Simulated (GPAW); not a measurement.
# Quasiparticle gap of F (C2/c) in GPAW

How does a plane-wave GW calculation on F (C2/c) run from the first input to the gap?

Calculated with GPAW 26.7.0; LDA and many-body steps on it, plane waves.

## (1) Starting point

It takes space group C2/c (No. 15, monoclinic). The conventional cell has a = 5.113 Å, b = 3.168 Å, c = 6.622 Å, α = 90.00°, β = 94.87°, γ = 90.00°. Nearest to F lie 1 F at 1.41 Å.

Coordinates:

```cif
data_structure
_symmetry_space_group_name_H-M 'P 1'
_symmetry_Int_Tables_number 1
_cell_length_a 3.0073
_cell_length_b 3.0073
_cell_length_c 6.6216
_cell_angle_alpha 94.138
_cell_angle_beta 94.138
_cell_angle_gamma 63.569
_cell_volume 53.43
loop_
_atom_site_label
_atom_site_type_symbol
_atom_site_fract_x
_atom_site_fract_y
_atom_site_fract_z
_atom_site_occupancy
F1 F 0.59583 0.91534 0.59796 1
F2 F 0.08466 0.40417 0.90204 1
F3 F 0.40417 0.08466 0.40204 1
F4 F 0.91534 0.59583 0.09796 1
```

The cell and positions are those that the Materials Project relaxed with its own functionals (PBE, PBE+U or r2SCAN), kept fixed.

## (2) Ground state

This step: GPAW 26.7.0; DFT, LDA, plane waves, PAW.

The ground-state density comes first.

The input, run.py:

```python
import json
import numpy as np
from gpaw.mpi import world
from ase import Atoms
from gpaw import GPAW, PW, FermiDirac

atoms = Atoms(['F', 'F', 'F', 'F'],
    cell=[[2.5563224246, -1.5840272486, 0.0000000000],
      [2.5563224246, 1.5840272486, 0.0000000000],
      [-0.5621106040, 0.0000000000, 6.5977088989]],
    scaled_positions=[[0.5958328800, 0.9153359700, 0.5979555000],
      [0.0846640300, 0.4041671200, 0.9020445000],
      [0.4041671200, 0.0846640300, 0.4020445000],
      [0.9153359700, 0.5958328800, 0.0979555000]],
    pbc=(True, True, True))
calc = GPAW(mode=PW(600),
    xc='LDA',
    kpts={'size': (8, 8, 4), 'gamma': True},
    occupations=FermiDirac(0.001),
    nbands=-8,
    convergence={'density': 1e-6, 'bands': -3},
    maxiter=100,
    txt='gs.txt')
atoms.calc = calc
res = {'energy': atoms.get_potential_energy()}
kpts = calc.get_ibz_k_points()
res['kpts'] = kpts
res['eigenvalues'] = [calc.get_eigenvalues(kpt=k) for k in range(len(kpts))]
res['n_electrons'] = calc.get_number_of_electrons()
calc.write('gs.gpw')

if world.rank == 0:
    with open('result.json', 'w') as f:
        json.dump(res, f, default=lambda x: x.tolist())
```

Started as:

```sh
$ mpirun -n 4 gpaw python run.py
```

The log of the run:

```text
__  _  _
 | _ |_)|_||  |
 |__||  | ||/\| - 26.7.0

Input parameters:
  mode=PW(ecut=600.0),
  convergence={'density': 1e-06, 'bands': -3},
  kpts=MonkhorstPack(size=(8, 8, 4), gamma=True),
  maxiter=100,
  nbands=-8,
  occupations=Occupations(name='fermi-dirac', width=0.001, fixmagmom=False),
  xc=XC(name='LDA')
  [... matrices ...]
Diagonalizing LCAO Hamiltonian
Converting LCAO to pw mode

        F

              F

        F

              F

Atoms  # Å, Bohr magnetons
|   | symbol |        x |         y |        z |    initial magnetic moments |
| 0 |      F | 3.526918 |  0.506102 | 3.945136 | ( 0.0000,  0.0000,  0.0000) |
| 1 |      F | 0.742561 |  0.506102 | 5.951427 | ( 0.0000,  0.0000,  0.0000) |
| 2 |      F | 1.023617 | -0.506102 | 2.652573 | ( 0.0000,  0.0000,  0.0000) |
| 3 |      F | 3.807973 | -0.506102 | 0.646282 | ( 0.0000,  0.0000,  0.0000) |

Unit cell  # Å
| periodic |         x |         y |        z |  lengths |    angles |
|      yes |  2.556322 | -1.584027 | 0.000000 | 3.007312 | 94.138048 |
|      yes |  2.556322 |  1.584027 | 0.000000 | 3.007312 | 94.138048 |
|      yes | -0.562111 |  0.000000 | 6.597709 | 6.621611 | 63.568917 |

Number of symmetries: 2
Symmetry operations  # r_c * U_cc + t_c -> r_c
|   | kind |            matrix            |
| 0 |  E   |  1, 0, 0,  0, 1, 0,  0, 0, 1 |
| 1 |  i   | -1, 0, 0,  0,-1, 0,  0, 0,-1 |

BZ-sampling:
  Number of BZ points: 256
  Number of IBZ points: 132

  Monkhorst-Pack size: [8, 8, 4]
  Monkhorst-Pack shift: [0.0625, 0.0625, 0.125]

K-points  # in reciprocal-cell coordinates
|     |                                coordinates |     weight |
|   0 | (  0.00000000,   0.00000000,   0.00000000) | 0.00390625 |
|   1 | (  0.00000000,   0.00000000,   0.25000000) | 0.00781250 |
|   2 | (  0.00000000,   0.00000000,   0.50000000) | 0.00390625 |
|   3 | (  0.00000000,   0.12500000,  -0.25000000) | 0.00781250 |
|   4 | (  0.00000000,   0.12500000,   0.00000000) | 0.00781250 |
|   5 | (  0.00000000,   0.12500000,   0.25000000) | 0.00781250 |
|   6 | (  0.00000000,   0.12500000,   0.50000000) | 0.00781250 |
|   7 | (  0.00000000,   0.25000000,  -0.25000000) | 0.00781250 |
|   8 | (  0.00000000,   0.25000000,   0.00000000) | 0.00781250 |
|   9 | (  0.00000000,   0.25000000,   0.25000000) | 0.00781250 |
| ... |                                            |            |
| 131 | (  0.50000000,   0.50000000,   0.50000000) | 0.00390625 |

Plane wave coefficients: 1810
Cutoff: 600.0 eV

Spin-components: 1 (collinear spins)
Bands:           22
Projectors:      20
Spin-degeneracy: 2
Datatype:        complex128

  Storage: CPU
  Wave functions: 82_380_672 bytes (20_595_168 per core)
  Projectors: 67_402_368 bytes (16_850_592 per core)
  [... matrices ...]
Parallelization:
  kpt:    4
  domain: 1
  band:   1

Density:
  Valence electrons: 28.0
  Components: 1
  Grid points: [18 18 40]
  Charge: 0.0  # |e|

Potential:
  Grid points: [18 18 40]

species:
  F:
    name:    Fluorine
    Z:       9.0
    valence: 7
    core:    2
    charge:  0.0  # [|e|]
    compensation charges:
      type: gauss
      rc: 0.20  # [Å]
      lmax: 2
    cutoffs:
      filter: 1.14  # [Å]
      core: 0.74  # [Å]
    projectors
    | kind |    occ | energy [eV] | rcut [Å] |
    |   2s |  2.000 |     -29.647 |    0.635 |
    |   2p |  5.000 |     -11.293 |    0.635 |
    |    s |        |      -2.435 |    0.635 |
    |    p |        |      15.918 |    0.635 |
    |    d |        |       0.000 |    0.635 |

    Using partial waves for F as LCAO basis

Reference energy: -10795.835169  # eV

eigensolver:
  PPCG
  Converge bands: -3
  niter=2

density mixing:
  MSR1-Mixer
  Pratt-step length: 0.05
  Maximum mixing coefficient: 0.75
  Old densities: 10
  SVD Regularization: 0.005
  Good broyden scale: 1.0
  Trust region scale: 1.0
  Backstep threshold: 4.0
  History deletion threshold: 6.0
  Fourier metric: weight=20.0, sigma=0.015

occupation numbers:
  Fermi-Dirac:
    width: 0.0010  # eV

poisson solver:
  ecut: 4800.0  # eV

xc functional:
  name: None

Initialization done in: 2.406 s

convergence criteria:
- Maximum integral of absolute [dens]ity change: 1e-06 electrons / valence electron
- Maximum [total energy] change in last 3 cyles: 0.0005 eV / valence electron
- Maximum integral of absolute [eigenst]ate change: 4e-08 eV^2 / valence electron
maximum number of iterations: 100

SCF iterations
|iter     |     time |      energy | eigst |  dens |
|iter:   1|  |  -10.248523 | +2.21 |       |
|iter:   2|  |  -10.044845 | +0.84 | -1.01 |
|iter:   3|  |   -8.597542 | -0.36 | -1.04 |
|iter:   4|  |   -8.525186 | -1.47 | -1.64 |
|iter:   5|  |   -8.524802 | -2.61 | -2.64 |
|iter:   6|  |   -8.524802c| -4.13 | -3.11 |
|iter:   7|  |   -8.524800c| -5.02 | -3.54 |
|iter:   8|  |   -8.524800c| -5.91 | -4.79 |
|iter:   9|  |   -8.524800c| -7.11 | -5.15 |
|iter:  10|  |   -8.524800c| -8.33c| -5.43 |
|iter:  11|  |   -8.524800c| -9.28c| -6.47c|

Converged in 11 steps
SCF loop duration: 36.980 s (3.362 s/step)
Energy contributions relative to reference atoms: (reference = -10795.835169)
  [... matrices ...]
Energy contributions:
  Kinetic:          13.604137
  Coulomb:         -12.909574
  Zero:              0.897773
  External:          0.000000
  Xc:              -10.117137
  Entropy:          -0.000000
  Spinorbit:         0.000000
  ----------------------------
  Free energy:      -8.524800
  Extrapolated:     -8.524800

dipole moment: (0.000002, 0.000000, 0.000003)  # |e|*Ang

Fermi level: -1.947
Eigenvalues  # (at kpt = [0.000, 0.000, 0.000])
| band index |      eig [eV] | occ [0-2] |
|          0 |       -28.589 |     2.000 |
|        ... |               |           |
|          6 |        -7.032 |     2.000 |
|          7 |        -6.950 |     2.000 |
|          8 |        -6.842 |     2.000 |
|          9 |        -6.791 |     2.000 |
|         10 |        -4.203 |     2.000 |
|         11 |        -3.873 |     2.000 |
|         12 |        -3.744 |     2.000 |
|         13 |        -3.685 |     2.000 |
|         14 |        -1.169 |     0.000 |
|         15 |        -0.023 |     0.000 |
|         16 |         5.671 |     0.000 |
|         17 |         8.078 |     0.000 |
|         18 |         9.379 |     0.000 |
|         19 |        15.339 |     0.000 |
|         20 |        16.836 |     0.000 |
|         21 |        18.711 |     0.000 |

Gap: 2.516 eV
Transition (v -> c):
  (s=0, k=0, n=13, [0.00, 0.00, 0.00]) -> (s=0, k=0, n=14, [0.00, 0.00, 0.00])
No difference between direct/indirect transitions
# Writing to gs.gpw (mode='')
  [... matrices ...]
```

Elapsed: 42 s, on 4 MPI ranks of Arm Neoverse N1, shared host; peak memory 0.73 GiB; 2.8 min of CPU time.

This step gave:

```yaml
total_energy: -8.525 eV
gap: 2.516 eV
k_of_the_valence_top: 0, 0, 0
k_of_the_conduction_bottom: 0, 0, 0
least_direct_gap: 2.516 eV
```

The gap is direct, at Γ.

## (3) Bands along the symmetry lines

Levels along a band path, at the cheap level, show where the edges lie and whether the meshes to come will hold them.

The input, run.py:

```python
import json
import numpy as np
from gpaw.mpi import world
from gpaw import GPAW

path = [[0.000000, 0.000000, 0.000000],
    [-0.043336, 0.043336, 0.000000],
    [-0.086672, 0.086672, 0.000000],
    [-0.130008, 0.130008, 0.000000],
    [-0.173344, 0.173344, 0.000000],
    [-0.216680, 0.216680, 0.000000],
    [-0.260016, 0.260016, 0.000000],
    [-0.303352, 0.303352, 0.000000],
    [-0.346689, 0.346689, -0.000000],
    [-0.653311, -0.346689, 0.000000],
    [-0.634148, -0.365852, 0.000000],
    [-0.614984, -0.385016, 0.000000],
    [-0.595820, -0.404180, 0.000000],
    [-0.576656, -0.423344, 0.000000],
    [-0.557492, -0.442508, 0.000000],
    [-0.538328, -0.461672, 0.000000],
    [-0.519164, -0.480836, 0.000000],
    [-0.500000, -0.500000, 0.000000],
    [-0.437500, -0.437500, 0.000000],
    [-0.375000, -0.375000, 0.000000],
    [-0.312500, -0.312500, 0.000000],
    [-0.250000, -0.250000, 0.000000],
    [-0.187500, -0.187500, 0.000000],
    [-0.125000, -0.125000, 0.000000],
    [-0.062500, -0.062500, 0.000000],
    [0.000000, 0.000000, 0.000000],
    [-0.062500, -0.062500, 0.062500],
    [-0.125000, -0.125000, 0.125000],
    [-0.187500, -0.187500, 0.187500],
    [-0.250000, -0.250000, 0.250000],
    [-0.312500, -0.312500, 0.312500],
    [-0.375000, -0.375000, 0.375000],
    [-0.437500, -0.437500, 0.437500],
    [-0.500000, -0.500000, 0.500000],
    [-0.519956, -0.480044, 0.500000],
    [-0.539912, -0.460088, 0.500000],
    [-0.559868, -0.440132, 0.500000],
    [-0.579824, -0.420176, 0.500000],
    [-0.599781, -0.400219, 0.500000],
    [-0.619737, -0.380263, 0.500000],
    [-0.639693, -0.360307, 0.500000],
    [-0.659649, -0.340351, 0.500000],
    [-0.340351, 0.340351, 0.500000],
    [-0.297807, 0.297807, 0.500000],
    [-0.255263, 0.255263, 0.500000],
    [-0.212719, 0.212719, 0.500000],
    [-0.170176, 0.170176, 0.500000],
    [-0.127632, 0.127632, 0.500000],
    [-0.085088, 0.085088, 0.500000],
    [-0.042544, 0.042544, 0.500000],
    [0.000000, 0.000000, 0.500000],
    [0.000000, 0.000000, 0.437500],
    [0.000000, 0.000000, 0.375000],
    [0.000000, 0.000000, 0.312500],
    [0.000000, 0.000000, 0.250000],
    [0.000000, 0.000000, 0.187500],
    [0.000000, 0.000000, 0.125000],
    [0.000000, 0.000000, 0.062500],
    [0.000000, 0.000000, 0.000000],
    [-0.500000, 0.000000, 0.500000],
    [-0.437500, 0.000000, 0.437500],
    [-0.375000, 0.000000, 0.375000],
    [-0.312500, 0.000000, 0.312500],
    [-0.250000, 0.000000, 0.250000],
    [-0.187500, 0.000000, 0.187500],
    [-0.125000, 0.000000, 0.125000],
    [-0.062500, 0.000000, 0.062500],
    [0.000000, 0.000000, 0.000000],
    [-0.062500, 0.000000, 0.000000],
    [-0.125000, 0.000000, 0.000000],
    [-0.187500, 0.000000, 0.000000],
    [-0.250000, 0.000000, 0.000000],
    [-0.312500, 0.000000, 0.000000],
    [-0.375000, 0.000000, 0.000000],
    [-0.437500, 0.000000, 0.000000],
    [-0.500000, 0.000000, 0.000000]]
calc = GPAW('gs.gpw').fixed_density(kpts=path,
    symmetry='off',
    nbands=24,
    convergence={'bands': 20},
    txt='bands.txt')
res = {}
kpts = calc.get_ibz_k_points()
res['kpts'] = kpts
res['eigenvalues'] = [calc.get_eigenvalues(kpt=k) for k in range(len(kpts))]
res['n_electrons'] = calc.get_number_of_electrons()

if world.rank == 0:
    with open('result.json', 'w') as f:
        json.dump(res, f, default=lambda x: x.tolist())
```

Started as:

```sh
$ mpirun -n 4 gpaw python run.py
```

The log of the run:

```text
Diagonalizing LCAO Hamiltonian
Converting LCAO to pw mode
convergence criteria:
- Maximum integral of absolute [eigenst]ate change: 4e-08 eV^2 / valence electron
maximum number of iterations: 100

SCF iterations
|iter     |     time |      energy | eigst |  dens |
|iter:   1|  |             | +2.43 |       |
|iter:   2|  |             | +0.90 |       |
|iter:   3|  |             | -0.42 |       |
|iter:   4|  |             | -2.10 |       |
|iter:   5|  |             | -3.66 |       |
|iter:   6|  |             | -5.04 |       |
|iter:   7|  |             | -6.38 |       |
|iter:   8|  |             | -7.59c|       |
SCF steps: 8
  __  _  _
 | _ |_)|_||  |
 |__||  | ||/\| - 26.7.0

Input parameters:
  mode=PW(ecut=600.0),
  convergence={'bands': 20},
  gpts=array([18, 18, 40]),
  kpts=KPoints(kpts=array([[ 0.      ,  0.      ,  0.      ],
         [-0.043336,  0.043336,  0.      ],
         [-0.086672,  0.086672,  0.      ],
         [-0.130008,  0.130008,  0.      ],
[...]
[-0.21668 ,  0.21668 ,  0.      ],
[...]
[-0.59582 , -0.40418 ,  0.      ],
[...]
[-0.5     , -0.5     ,  0.      ],
[...]
[ 0.      ,  0.      ,  0.      ],
[...]
[-0.085088,  0.085088,  0.5     ],
         [-0.042544,  0.042544,  0.5     ],
         [ 0.      ,  0.      ,  0.5     ],
         [ 0.      ,  0.      ,  0.4375  ],
[...]
[ 0.      ,  0.      ,  0.      ],
[...]
[ 0.      ,  0.      ,  0.      ],
[...]
[-0.375   ,  0.      ,  0.      ],
         [-0.4375  ,  0.      ,  0.      ],
         [-0.5     ,  0.      ,  0.      ]])),
  maxiter=100,
  nbands=24,
  occupations=Occupations(name='fermi-dirac', width=0.001, fixmagmom=False),
  parallel={},
  symmetry=Symmetry(point_group=False, time_reversal=False),
  xc=XC(name='LDA')
  [... matrices ...]
timing:  # [seconds]
  Total: 0.047  # ━━━━━━━━━━━━━━━━━━━━━━━━━━━━━━━━━━━━━━━━━━━━━━━━━━━━━━━━━━━
```

Wall time 21 s (4 MPI ranks); peak memory 0.74 GiB; 85 s of CPU time.

This step gave:

| Quantity | Value |
| --- | --- |
| gap | 2.516 eV |
| k of the valence top | 0, 0, 0 |
| k of the conduction bottom | 0, 0, 0 |
| least direct gap | 2.516 eV |

The gap is 2.516 eV, as in the run before at this level.

The electronic bands at the labelled points (eV, zero at the top of the highest filled band):

| point | band 11 | band 12 | band 13 | band 14 | band 15 | band 16 | band 17 | band 18 |
| --- | --- | --- | --- | --- | --- | --- | --- | --- |
| Γ | -0.52 | -0.19 | -0.06 | 0.00 | 2.52 | 3.66 | 9.36 | 11.76 |
| halfway | -0.40 | -0.40 | -0.27 | -0.12 | 2.90 | 3.48 | 11.49 | 13.87 |
| C | -0.80 | -0.59 | -0.33 | -0.19 | 3.05 | 3.41 | 14.70 | 15.42 |
| jump to C2 | -0.80 | -0.59 | -0.33 | -0.19 | 3.05 | 3.41 | 14.70 | 15.42 |
| halfway | -0.98 | -0.64 | -0.31 | -0.18 | 2.89 | 3.53 | 14.39 | 15.47 |
| Y2 | -1.04 | -0.68 | -0.32 | -0.18 | 2.83 | 3.57 | 14.31 | 15.14 |
| halfway | -0.58 | -0.56 | -0.21 | -0.13 | 2.70 | 3.62 | 11.18 | 13.40 |
| Γ | -0.52 | -0.19 | -0.06 | 0.00 | 2.52 | 3.66 | 9.36 | 11.76 |
| halfway | -0.57 | -0.41 | -0.30 | -0.22 | 2.82 | 3.50 | 11.29 | 12.99 |
| M2 | -0.64 | -0.64 | -0.47 | -0.47 | 3.20 | 3.20 | 14.67 | 14.67 |
| halfway | -0.60 | -0.60 | -0.42 | -0.42 | 3.20 | 3.20 | 14.82 | 14.82 |
| D | -0.50 | -0.50 | -0.35 | -0.35 | 3.20 | 3.20 | 15.21 | 15.21 |
| jump to D2 | -0.50 | -0.50 | -0.35 | -0.35 | 3.20 | 3.20 | 15.21 | 15.21 |
| halfway | -0.31 | -0.31 | -0.18 | -0.18 | 3.14 | 3.14 | 12.11 | 12.11 |
| A | -0.39 | -0.39 | -0.03 | -0.03 | 3.08 | 3.08 | 10.26 | 10.26 |
| halfway | -0.49 | -0.25 | -0.05 | -0.01 | 2.68 | 3.48 | 9.61 | 11.12 |
| Γ | -0.52 | -0.19 | -0.06 | 0.00 | 2.52 | 3.66 | 9.36 | 11.76 |
| jump to L2 | -0.57 | -0.51 | -0.17 | -0.05 | 3.14 | 3.20 | 14.40 | 14.58 |
| halfway | -0.46 | -0.35 | -0.18 | -0.08 | 2.86 | 3.44 | 11.11 | 12.61 |
| Γ | -0.52 | -0.19 | -0.06 | 0.00 | 2.52 | 3.66 | 9.36 | 11.76 |
| halfway | -0.48 | -0.39 | -0.15 | -0.11 | 2.78 | 3.55 | 10.96 | 13.31 |
| V2 | -0.67 | -0.61 | -0.18 | -0.14 | 3.23 | 3.25 | 14.17 | 14.22 |

## (4) Empty states on the mesh, 4×4×2 mesh, 131 bands

The sums over transitions need many empty states on a uniform mesh; this step solves for them.

The input, run.py:

```python
import json
import numpy as np
from gpaw.mpi import world
from gpaw import GPAW

calc = GPAW('gs.gpw').fixed_density(kpts={'size': (4, 4, 2), 'gamma': True},
    parallel={'domain': 1, 'band': 1},
    txt='nscf.txt')
calc.diagonalize_full_hamiltonian(nbands=131)
calc.write('full.gpw', mode='all')
res = {}
kpts = calc.get_ibz_k_points()
res['kpts'] = kpts
res['eigenvalues'] = [calc.get_eigenvalues(kpt=k) for k in range(len(kpts))]
res['n_electrons'] = calc.get_number_of_electrons()

if world.rank == 0:
    with open('result.json', 'w') as f:
        json.dump(res, f, default=lambda x: x.tolist())
```

Started as:

```sh
$ mpirun -n 4 gpaw python run.py
```

The log of the run:

```text
Diagonalizing LCAO Hamiltonian
Converting LCAO to pw mode
convergence criteria:
- Maximum integral of absolute [eigenst]ate change: 4e-08 eV^2 / valence electron
maximum number of iterations: 100

SCF iterations
|iter     |     time |      energy | eigst |  dens |
|iter:   1|  |             | +2.25 |       |
|iter:   2|  |             | +0.81 |       |
|iter:   3|  |             | -0.52 |       |
[...]
|iter:   9|  |             | -5.74 |       |
|iter:  10|  |             | -6.73 |       |
|iter:  11|  |             | -7.59c|       |
SCF steps: 11
  __  _  _
 | _ |_)|_||  |
 |__||  | ||/\| - 26.7.0

Input parameters:
  mode=PW(ecut=600.0),
  convergence={'density': 1e-06, 'bands': -3},
  gpts=array([18, 18, 40]),
  kpts=MonkhorstPack(size=(4, 4, 2), gamma=True),
  maxiter=100,
  nbands=22,
  occupations=Occupations(name='fermi-dirac', width=0.001, fixmagmom=False),
  parallel={'domain': 1, 'band': 1},
  xc=XC(name='LDA')
Matrix size: 1782x1782
# Writing to full.gpw (mode='all')
  [... matrices ...]

timing:  # [seconds]
  Total: 45.352  # ━━━━━━━━━━━━━━━━━━━━━━━━━━━━━━━━━━━━━━━━━━━━━━━━━━━━━━━━━━
```

The job ended after 54 s (4 MPI ranks; peak memory 1.7 GiB).

Numbers from this step:

```yaml
gap: 2.516 eV
k_of_the_valence_top: 0, 0, 0
k_of_the_conduction_bottom: 0, 0, 0
least_direct_gap: 2.516 eV
k_points_computed: 20
lowest_point_of_the_top_converged_band_above_the_valence_top: 94.2534 eV
```

On this mesh the gap is 2.516 eV.

(Continued in part 2 of 2.)

[Paths, hosts, dates, memory and timing lines, banners, echoed tables and standing remarks are left out of the program output.]

[Logs are printed without paths, hosts, clocks, repeated set-up lines and the standing remarks that a program may print on its own settings, such as how far it seeks lower states.]

[Runs of the session that timed out or met a known fault of the program may be left out.]

[Hosts, paths, dates, database ids (printed as entryN), source tags and the programs' standing remarks are cut or masked in the printed files.]
